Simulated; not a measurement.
Level of theory: DFT PBE, scalar-relativistic, plane waves, PAW. Settings: cutoff 420 eV, Γ-centred meshes spaced at most about 0.3 Å⁻¹, and about 0.25 Å⁻¹ or finer for metals (2π included), Gaussian smearing. No spin polarisation.

Each guess is relaxed in cell and atoms at zero pressure, on a coarse mesh first where it starts far from rest and then on a converged one. The steps can't lower the symmetry of the start, but it can rise. Energies are static (0 K, no zero-point motion).

Two unrelaxed guesses for Si4Sn:

A.

Space group P-3m1 (No. 164). a = 2.958 Å, b = 2.958 Å, c = 23.460 Å, α = 90.00°, β = 90.00°, γ = 120.00°
```json
{"atom": "Si", "site": "2d", "symmetry": "3m.", "x": "0.3333", "y": "0.6667", "z": "0.8500"}
{"atom": "Si", "site": "2d", "symmetry": "3m.", "x": "0.3333", "y": "0.6667", "z": "0.0500"}
{"atom": "Si", "site": "2d", "symmetry": "3m.", "x": "0.3333", "y": "0.6667", "z": "0.2500"}
{"atom": "Si", "site": "2d", "symmetry": "3m.", "x": "0.3333", "y": "0.6667", "z": "0.4500"}
{"atom": "Sn", "site": "2d", "symmetry": "3m.", "x": "0.3333", "y": "0.6667", "z": "0.6500"}
```

B.

Space group Im-3m (No. 229). a = 5.532 Å, b = 5.532 Å, c = 5.532 Å, α = 90.00°, β = 90.00°, γ = 90.00°
| atom | site | symmetry | x | y | z |
| --- | --- | --- | --- | --- | --- |
| Si | 8c | .-3m | 0.2500 | 0.2500 | 0.2500 |
| Sn | 2a | m-3m | 0.0000 | 0.0000 | 0.0000 |

Task: Which guess leads to the lower structure, and by how much?

Result: A ends lower, by 0.77 eV/atom. A: P-3m1 at 17.8 Å³/atom → P-3m1 at 20.0 Å³/atom; B: Im-3m at 16.9 Å³/atom → Im-3m at 23.3 Å³/atom. Counting Si atoms around Sn (those within 1.25 times the shortest such distance or 1.15 times the sum of covalent radii; the shortest distance is added where it is long for a bond), the end of A has Sn 8 from 3.0 Å and the end of B has Sn 8. End of A. Conventional cell: a = 3.702 Å, c = 16.844 Å. Si on its first site is surrounded by 3 Si at 2.38 Å, 4 Si at 2.87–2.97 Å and 1 Sn at 3.29 Å; around Si on its second site lie 3 Si at 2.38 Å and 5 Si at 2.87–2.97 Å; Sn has 8 Si at 3.04–3.29 Å and 6 Sn at 3.70 Å; 2 more sites not described. End of B. Conventional cell: a = 6.154 Å. Si has 2 Sn at 2.66 Å and 6 Si at 3.08 Å; Sn is surrounded by 8 Si at 2.66 Å.

Ends held by symmetry can be saddle points. Neither end is the lowest form computed: that has space group R-3m (No. 166) and lies 135 meV/atom below the better end. Even the lowest of the cells shown lies +0.33 eV/atom against the elements. No dispersion correction is applied, so the spacing and binding between layers, chains or molecules are poorly described (P-3m1), and this can change margins and order among such cells. Some types were kept out of the candidates beforehand, so the set may lack a known form.
